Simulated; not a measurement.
**Zr₂TiO₆: rattling a relaxed structure**

The cell was found from a structure generator's guess, not taken from experiment.

The calculation used an electronic-structure code, DFT PBE, scalar-relativistic, plane waves, PAW. Plane waves to 420 eV, a k mesh through Γ of 10×10×6 on the computed 9-atom cell and Gaussian smearing (0.02 eV); no spin polarisation.

The cell below (9 atoms, space group C2/m (No. 12)) is relaxed within its symmetry.

```cif
data_structure
_symmetry_space_group_name_H-M 'P 1'
_symmetry_Int_Tables_number 1
_cell_length_a 7.6386
_cell_length_b 7.6386
_cell_length_c 4.8970
_cell_angle_alpha 92.079
_cell_angle_beta 92.079
_cell_angle_gamma 24.111
_cell_volume 116.64
loop_
_atom_site_label
_atom_site_type_symbol
_atom_site_fract_x
_atom_site_fract_y
_atom_site_fract_z
_atom_site_occupancy
Zr1 Zr 0.34650 0.34650 0.98377 1
Zr2 Zr 0.65350 0.65350 0.01623 1
Ti1 Ti 0.00000 0.00000 0.50000 1
O1 O 0.44128 0.44128 0.67925 1
O2 O 0.77779 0.77779 0.80518 1
O3 O 0.09282 0.09282 0.79025 1
O4 O 0.90718 0.90718 0.20975 1
O5 O 0.22221 0.22221 0.19482 1
O6 O 0.55872 0.55872 0.32075 1
```

For the test it was strained at random (σ = 1.5 % a component), the atoms were moved at random (σ = 0.15 Å), and all was relaxed again on a coarse 4×4×4 mesh (in the run’s order of axes) with 0.10 eV smearing, with no symmetry imposed.

Problem. Does it come back?

Solution. It doesn't return. The energy falls by 14 meV/atom on that mesh, the volume changes by 1.7 %, and the end has space group C2 (No. 5) at a loose tolerance. Relaxed again on an 8×8×6 mesh with 0.02 eV smearing, the new structure lies 14 meV/atom below the first (mesh in the axes of the run's cell; the cell below is made exact in the group named). Space group C2 (No. 5), monoclinic, a = 14.923 Å, b = 3.240 Å, c = 4.914 Å, β = 92.7°. Zr has 6 O at 2.08–2.14 Å, 4 Zr at 3.24–3.30 Å, 1 O at 3.49 Å, 3 Ti at 3.56–3.83 Å, 1 O at 3.62 Å and 1 O at 3.83 Å; around Ti lie 2 O at 1.83 Å, 2 O at 1.95 Å, 2 O at 2.36 Å, 2 Ti at 3.24 Å, 2 O at 3.50 Å, 6 Zr at 3.56–3.83 Å and 2 O at 3.72 Å; O on its first site has 1 Ti at 1.83 Å, 1 Zr at 2.10 Å and 1 Ti at 2.36 Å; around O on its second site lie 3 Zr at 2.08–2.13 Å; 1 more site not described.

```cif
data_structure
_symmetry_space_group_name_H-M 'P 1'
_symmetry_Int_Tables_number 1
_cell_length_a 7.6352
_cell_length_b 7.6352
_cell_length_c 4.9135
_cell_angle_alpha 92.646
_cell_angle_beta 92.646
_cell_angle_gamma 24.500
_cell_volume 118.65
loop_
_atom_site_label
_atom_site_type_symbol
_atom_site_fract_x
_atom_site_fract_y
_atom_site_fract_z
_atom_site_occupancy
Zr1 Zr 0.33902 0.35308 0.49318 1
Zr2 Zr 0.64692 0.66098 0.50682 1
Ti1 Ti 0.08778 0.91222 0.00000 1
O1 O 0.42192 0.45766 0.18693 1
O2 O 0.76878 0.78780 0.31026 1
O3 O 0.08368 0.10271 0.28547 1
O4 O 0.89729 0.91632 0.71453 1
O5 O 0.21220 0.23122 0.68974 1
O6 O 0.54234 0.57808 0.81307 1
```

Wall-clock times with 9 atoms in the input, where recorded: PBE single point, 2 s; PBE cell relaxation (3 runs), 31 to 66 s each. They ran on 4 threads of Arm Neoverse V2. Launch command: `dft run input.yaml --threads 4 --pin off --max-ram 8192MiB --backend cpu --events-out ev --progress --plain --runs-dir out`. The times give a sense of scale, and aren't a controlled comparison. The hosts were shared, and the program was a development build.
